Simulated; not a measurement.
## Relaxing an invented TiTe structure

These are results of DFT PBE, scalar-relativistic, plane waves, PAW, not measurements. Cutoff 420 eV, Gaussian smearing, Γ-centred meshes. Cell and atoms relax first on a coarse mesh and then on a finer one. In between, the cell is made exact in the group found at 0.06 Å. In metals the finer mesh still leaves noise of several meV/atom or more. The steps can't lower the symmetry of their start. No spin polarisation in the relaxation; trial moments died out in a coarse test.

The guess for TiTe was made by a generator: random cell by space group and Wyckoff sites (P6/mmm, No. 191). The dimensions are guesses.

```cif
data_structure
_symmetry_space_group_name_H-M 'P6/mmm'
_symmetry_Int_Tables_number 191
_cell_length_a 4.4774
_cell_length_b 4.4774
_cell_length_c 4.8497
_cell_angle_alpha 90.000
_cell_angle_beta 90.000
_cell_angle_gamma 120.000
_cell_volume 84.20
loop_
_atom_site_label
_atom_site_type_symbol
_atom_site_symmetry_multiplicity
_atom_site_Wyckoff_symbol
_atom_site_fract_x
_atom_site_fract_y
_atom_site_fract_z
_atom_site_occupancy
Ti1 Ti 2 e 0.00000 0.00000 0.23336 1
Te1 Te 2 d 0.33333 0.66667 0.50000 1
```

The zero of energy is the elements' standard structures at the same level; no fitted shifts are applied.

Question: Describe the relaxed structure.

Answer: The symmetry stays P6/mmm (No. 191). The volume per atom grows by 32.5 %, from 21.0 to 27.9 Å³. The shortest distance goes from 2.26 Å (Ti–Ti) to 2.01 Å (Ti–Ti). The ratio c/a of the conventional cell changes by a factor of 0.83. The energy falls by about 0.92 eV/atom (the start's value is from the coarse mesh). Conventional cell: a = 5.225 Å, c = 4.719 Å. Ti is surrounded by 1 Ti at 2.01 Å, 1 Ti at 2.71 Å and 6 Te at 3.18 Å; Te is surrounded by 3 Te at 3.02 Å and 6 Ti at 3.18 Å.

```cif
data_structure
_symmetry_space_group_name_H-M 'P 1'
_symmetry_Int_Tables_number 1
_cell_length_a 5.2250
_cell_length_b 5.2250
_cell_length_c 4.7190
_cell_angle_alpha 90.000
_cell_angle_beta 90.000
_cell_angle_gamma 120.000
_cell_volume 111.57
loop_
_atom_site_label
_atom_site_type_symbol
_atom_site_fract_x
_atom_site_fract_y
_atom_site_fract_z
_atom_site_occupancy
Ti1 Ti 0.00000 0.00000 0.28724 1
Ti2 Ti 0.00000 0.00000 0.71276 1
Te1 Te 0.33333 0.66667 0.50000 1
Te2 Te 0.66667 0.33333 0.50000 1
```

Question: How does it come out in energy, and is it a metal?

Answer: The energy over the elements is +0.42 eV/atom and the gap on the 12×12×10 mesh of the 4-atom cell is 0 eV (a metal).

The separate elements lie lower, so it is unstable against them.

The last run used Gaussian smearing of 0.10 eV. Spin–orbit coupling, which can matter for Te, is left out. The reference form of Te is held partly by dispersion forces, which this level lacks. A structure relaxed within its symmetry needn't be a true minimum.

Wall times with 4 atoms in the input, where recorded: PBE single point (2 runs), 3.8 to 18 s each; PBE cell relaxation (2 runs), 50 s to 2 min each. They ran on one thread of Arm Neoverse V1. Launch command: `dft run input.yaml --threads 1 --pin off --max-ram 2048MiB --backend cpu --events-out ev --progress --plain --runs-dir out`. This isn't a like-for-like benchmark. The hosts were shared, and the program was a development build.
